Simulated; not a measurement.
# How far is this BaTe from the hull?

Level of theory: DFT PBE, scalar-relativistic, plane waves, PAW. Settings: cutoff 420 eV, Γ-centred meshes spaced at most about 0.3 Å⁻¹ (2π included), Gaussian smearing. No spin polarisation.

Energies over the elements count from the elements' standard structures at the same level, with no fitted energy shifts.

All energies are static (0 K, no zero-point motion). These runs have no spin–orbit coupling, which can matter for Te. The reference form of Te is held partly by dispersion forces, which this level lacks.

The competitors are the elements and 3 reference phases of this chemical system (from databases or known types: BaTe, BaTe2, BaTe3), relaxed at the same level; other known phases may be missing.

The candidate was reached from: random cell.

```cif
data_structure
_symmetry_space_group_name_H-M 'P 1'
_symmetry_Int_Tables_number 1
_cell_length_a 4.2442
_cell_length_b 4.2442
_cell_length_c 4.2442
_cell_angle_alpha 90.000
_cell_angle_beta 90.000
_cell_angle_gamma 90.000
_cell_volume 76.45
loop_
_atom_site_label
_atom_site_type_symbol
_atom_site_fract_x
_atom_site_fract_y
_atom_site_fract_z
_atom_site_occupancy
Ba1 Ba 0.50000 0.50000 0.50000 1
Te1 Te 0.00000 0.00000 0.00000 1
```

Question: Is it stable, and against what?

Answer: Not the lowest form: another structure of the same formula lies lower. Its formation energy is -1.655 eV/atom. The lowest competing phase at this composition is this:

```csv
phase,space group,source,share of atoms,ΔE_f (eV/atom)
BaTe,Fm-3m (No. 225),COD,1.0000,-1.820
```

The candidate lies 165 meV/atom above this phase. The guess has relaxed into a known cell: it matches a Materials Project cell. It is metastable at best. Whether it is a true minimum wasn't tested by phonons. It has the caesium chloride type.
